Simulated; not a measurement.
# Phonons of rocksalt-structured YbAs

Method: PBEsol, scalar-relativistic; collinear spin; PAW, 420 eV, Gaussian smearing of 0.15 eV. The datasets are the program's generated set soft_2.

```cif
data_structure
_symmetry_space_group_name_H-M 'P 1'
_symmetry_Int_Tables_number 1
_cell_length_a 4.0271
_cell_length_b 4.0271
_cell_length_c 4.0271
_cell_angle_alpha 60.000
_cell_angle_beta 60.000
_cell_angle_gamma 60.000
_cell_volume 46.18
loop_
_atom_site_label
_atom_site_type_symbol
_atom_site_fract_x
_atom_site_fract_y
_atom_site_fract_z
_atom_site_occupancy
Yb1 Yb 0.50000 0.50000 0.50000 1
As1 As 0.00000 0.00000 0.00000 1
```

The start was a prototype's sites filled with these elements; the Crystallography Open Database holds the compound in this structure.

Moments typed, the run going on from the state of an earlier one (μB, in the order of the atoms): 0.05, 0.0.

The moments died out.

Force constants come from finite displacements in a 2×2×2 supercell (the unit cell's 10×10×10 k-mesh, folded to it); the long-range dipole term is not included. Points in reciprocal vectors of this cell: Γ = (0.000, 0.000, 0.000), X = (0.500, 0.000, 0.500), U = (0.625, 0.250, 0.625), K = (0.375, 0.375, 0.750), L = (0.500, 0.500, 0.500), W = (0.500, 0.250, 0.750).

Problem. Is the structure dynamically stable along this path, and where does the spectrum end?

Solution. Yes: no branch is imaginary beyond numerical noise. The highest frequency is 178 cm⁻¹, at X. Points that don't fit the supercell are interpolated.

Frequencies at the named points (cm⁻¹, imaginary ones negative):
```
point               ω (cm⁻¹)
    Γ      0 0 0 172 172 172
    X   61 61 84 173 173 178
    U   78 80 88 163 165 176
    K   78 80 88 163 165 176
    L  99 99 120 144 144 152
    W  73 73 105 150 175 175
```

Problem. What does the harmonic approximation give for the vibrational free energy, entropy and heat capacity?

Solution. Zero-point energy 22.6 meV/atom.
```json
{"T (K)": "100", "F_vib (meV/atom)": "16.0", "S (J/K per mole of atoms)": "16.2", "C_V (J/K per mole of atoms)": "19.2"}
{"T (K)": "200", "F_vib (meV/atom)": "-9.1", "S (J/K per mole of atoms)": "31.1", "C_V (J/K per mole of atoms)": "23.2"}
{"T (K)": "300", "F_vib (meV/atom)": "-46.6", "S (J/K per mole of atoms)": "40.7", "C_V (J/K per mole of atoms)": "24.2"}
{"T (K)": "400", "F_vib (meV/atom)": "-92.7", "S (J/K per mole of atoms)": "47.7", "C_V (J/K per mole of atoms)": "24.5"}
{"T (K)": "500", "F_vib (meV/atom)": "-145.1", "S (J/K per mole of atoms)": "53.2", "C_V (J/K per mole of atoms)": "24.7"}
{"T (K)": "600", "F_vib (meV/atom)": "-202.6", "S (J/K per mole of atoms)": "57.7", "C_V (J/K per mole of atoms)": "24.7"}
{"T (K)": "700", "F_vib (meV/atom)": "-264.5", "S (J/K per mole of atoms)": "61.5", "C_V (J/K per mole of atoms)": "24.8"}
{"T (K)": "800", "F_vib (meV/atom)": "-330.0", "S (J/K per mole of atoms)": "64.9", "C_V (J/K per mole of atoms)": "24.8"}
{"T (K)": "900", "F_vib (meV/atom)": "-398.8", "S (J/K per mole of atoms)": "67.8", "C_V (J/K per mole of atoms)": "24.9"}
{"T (K)": "1000", "F_vib (meV/atom)": "-470.4", "S (J/K per mole of atoms)": "70.4", "C_V (J/K per mole of atoms)": "24.9"}
```

The highest mode, 178 cm⁻¹, is worth 260 K. At 300 K the heat capacity has reached 97 % of the classical limit 3R = 24.9 J/K per mole of atoms, since all modes lie under k_BT.

The crystal is a metal or nearly so; low and unstable modes depend on mesh and smearing.

Cost: 4 min on 4 threads of Arm Neoverse V1 (shared host), peak memory 2.8 GiB.

Without a U the 4f levels of Yb lie too near the Fermi level, so their share of the states there, and what hangs on it, is overstated. Scalar-relativistic only: spin–orbit splittings of the heavy atoms' levels are missing.
